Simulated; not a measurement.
**What strain does to MgTe (wurtzite)**

MgTe built on the wurtzite prototype, relaxed with r2SCAN in a plane-wave code. It is hexagonal, P6_3mc (No. 186); a = 4.578 Å, c = 7.455 Å in the conventional setting, 33.82 Å³ an atom. Mg is surrounded by 4 Te at 2.80 Å; Te is surrounded by 4 Mg at 2.80 Å.

The axes x, y and z are those of this cell:
```
Mg Te
1.0
     4.57764    0.00000    0.00000
    -2.28882    3.96435    0.00000
     0.00000    0.00000    7.45509
Mg Te
2 2
Direct
  0.33333 0.66667 0.99939
  0.66667 0.33333 0.49939
  0.33333 0.66667 0.37561
  0.66667 0.33333 0.87561
```

Unstrained: With PBE the valence top lies at Γ–K (0.02 of the way from Γ) and the conduction bottom at Γ, 2.461 eV higher; the smallest vertical gap, at Γ, is 2.462 eV. Least and direct gap differ so little that the kind isn't settled. r2SCAN gives an indirect gap of 3.160 eV, from Γ–K (0.02 of the way from Γ) to Γ; the least direct gap is 3.160 eV at Γ. Least and direct gap differ so little that the kind isn't settled. With HSE06 the valence top lies at Γ–K (0.02 of the way from Γ) and the conduction bottom at Γ, 3.317 eV higher; the smallest vertical gap, at Γ, is 3.317 eV. Least and direct gap differ so little that the kind isn't settled. Meshes: PBE 6×6×4, r2SCAN 6×6×4, HSE06 6×6×2. Strains are changes of length per length, and xy shears are angles. After each strain the atoms were relaxed again with r2SCAN within the symmetry that the strain leaves, so tilts or polar shifts that break it weren't tested; points keep the names that they have in the unstrained zone. Calculated for a static, non-magnetic cell.

Changes of the least gap in eV (an overlap counts as a negative gap):
```csv
strain,volume change (%),space group,PBE,r2SCAN,HSE06,"energy rise, r2SCAN (meV/atom)"
"epitaxial +2.0 % in the xy plane, free normal strain -1.62 %",+2.4,P6_3mc,-0.231,-0.243,-0.245,5.5
isotropic +4.0 % on every length,+12.5,P6_3mc,-0.507,-0.550,-0.554,50.5
"xy shear, engineering strain (angle) -2.5 %",0.0,P2_1,-0.049,-0.052,-0.055,0.9
isotropic +2.0 % on every length,+6.1,P6_3mc,-0.263,-0.284,-0.286,13.5
```

Epitaxial +2.0 % in the xy plane, free normal strain -1.62 %. HSE06: the gap goes from 3.317 to 3.072 eV (-0.245 eV); least and direct gap lie within 0.04 eV, so its kind isn't settled. Stress change with r2SCAN, compression positive: xx -1.27, yy -1.27, zz -0.01 GPa.

Isotropic +4.0 % on every length. HSE06: the gap goes from 3.317 to 2.763 eV (-0.554 eV); least and direct gap lie within 0.04 eV, so its kind isn't settled. Stress change with r2SCAN, compression positive: xx -3.45, yy -3.45, zz -3.45 GPa.

Xy shear, engineering strain (angle) -2.5 %. HSE06: the gap goes from 3.317 to 3.262 eV (-0.055 eV); least and direct gap lie within 0.04 eV, so its kind isn't settled. Stress change with r2SCAN, compression positive: xx -0.01, yy +0.01, zz -0.01, xy +0.32 GPa.

Isotropic +2.0 % on every length. HSE06: the gap goes from 3.317 to 3.031 eV (-0.286 eV); least and direct gap lie within 0.04 eV, so its kind isn't settled. Stress change with r2SCAN, compression positive: xx -1.96, yy -1.96, zz -1.96 GPa.

Spin-orbit coupling is left out, which matters wherever the heavy atoms make up the band edges.

Where an edge lies off the special points, it is a point of the mesh or the k point where a search put PBE's edge or least direct gap, reused for the other functionals, whose own edges may lie a little apart.

The meshes of the hybrids are coarse, so their gaps aren't converged to the digits shown.

Wall-clock times with 4 atoms in the input: PBE single point (5 runs), 5.9 to 15 s each; r2SCAN single point (5 runs), 11 to 25 s each; HSE06 single point (5 runs), 3.1 to 5.4 min each. They ran on 4 threads of Intel Xeon at 2.5 GHz (Skylake/Cascade Lake). Launch command: `dft run input.yaml --threads 4 --pin off --max-ram 4608MiB --backend cpu --events-out ev --progress --plain --runs-dir out`. This isn't a like-for-like benchmark. The hosts were shared, and the program was a development build.
